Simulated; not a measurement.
# From the elastic tensor of Pr3In to moduli and sound speeds

The calculation used an electronic-structure code, DFT PBE, scalar-relativistic, plane waves, PAW, and for the lanthanide a 4f-in-core norm-conserving potential. Settings: 660 eV plane-wave cutoff, Γ-centred 8×8×8 mesh, Gaussian smearing of 0.10 eV. No spin polarisation.

Space group Pm-3m (No. 221), cubic, a = 5.026 Å. Pr is surrounded by 4 In at 3.55 Å and 8 Pr at 3.55 Å; In has 12 Pr at 3.55 Å.

The cell has the Cu3Au (L1_2) type, in a space group that the part of the Crystallography Open Database at hand lists for this formula; it was reached from a generator's guess. In a metal, frequencies and elastic constants depend on the k mesh and the smearing, soft modes and shear constants most.

Relaxed-ion constants (GPa, on the Cartesian axes of the calculation):
```
61.5 30.7 30.7  0.0  0.0  0.0
30.7 61.5 30.7  0.0  0.0  0.0
30.7 30.7 61.5  0.0  0.0  0.0
 0.0  0.0  0.0 20.9  0.0  0.0
 0.0  0.0  0.0  0.0 20.9  0.0
 0.0  0.0  0.0  0.0  0.0 20.9
```

Density 7.030 g/cm³; 4 atoms in 126.97 Å³.

With S = C⁻¹: B_V = (C11+C22+C33+2(C12+C13+C23))/9, G_V = (C11+C22+C33−C12−C13−C23+3(C44+C55+C66))/15, 1/B_R = S11+S22+S33+2(S12+S13+S23), 15/G_R = 4(S11+S22+S33−S12−S13−S23)+3(S44+S55+S66); Hill is their mean. Then v_l = √((B+4G/3)/ρ), v_t = √(G/ρ), v_m = [(2/v_t³+1/v_l³)/3]^(−1/3) and Θ = (ħ/k_B)·v_m·(6π²n/V)^(1/3) for n atoms in the volume V; E = 9BG/(3B+G), ν = (3B−2G)/(2(3B+G)) and A^U = 5G_V/G_R + B_V/B_R − 6.

| Item | Value |
| --- | --- |
| Bulk modulus, Voigt / Reuss / Hill | 41.0 / 41.0 / 41.0 GPa |
| Shear modulus, Voigt / Reuss / Hill | 18.7 / 18.3 / 18.5 GPa |
| Young's modulus | 48 GPa |
| Poisson ratio | 0.304 |
| Pugh ratio B/G | 2.22 (over 1.75, the rule of thumb for ductile) |
| Universal anisotropy index | 0.11 |
| Longitudinal and transverse sound speeds | 3056 and 1621 m/s |
| Debye temperature from the mean sound speed | 170 K |

The lanthanide is trivalent by construction, without f bands, f moments or other valences.

Run time: the PBE elastic-constant run behind this (4 atoms in its input) needed 2.9 min (wall time) on one thread of Arm Neoverse V2, with a peak memory of 0.82 GiB. Launch command: `dft run input.yaml --threads 1 --pin off --max-ram 2816MiB --backend cpu --events-out ev --progress --plain --runs-dir out`. The host was shared, and the program was a development build.
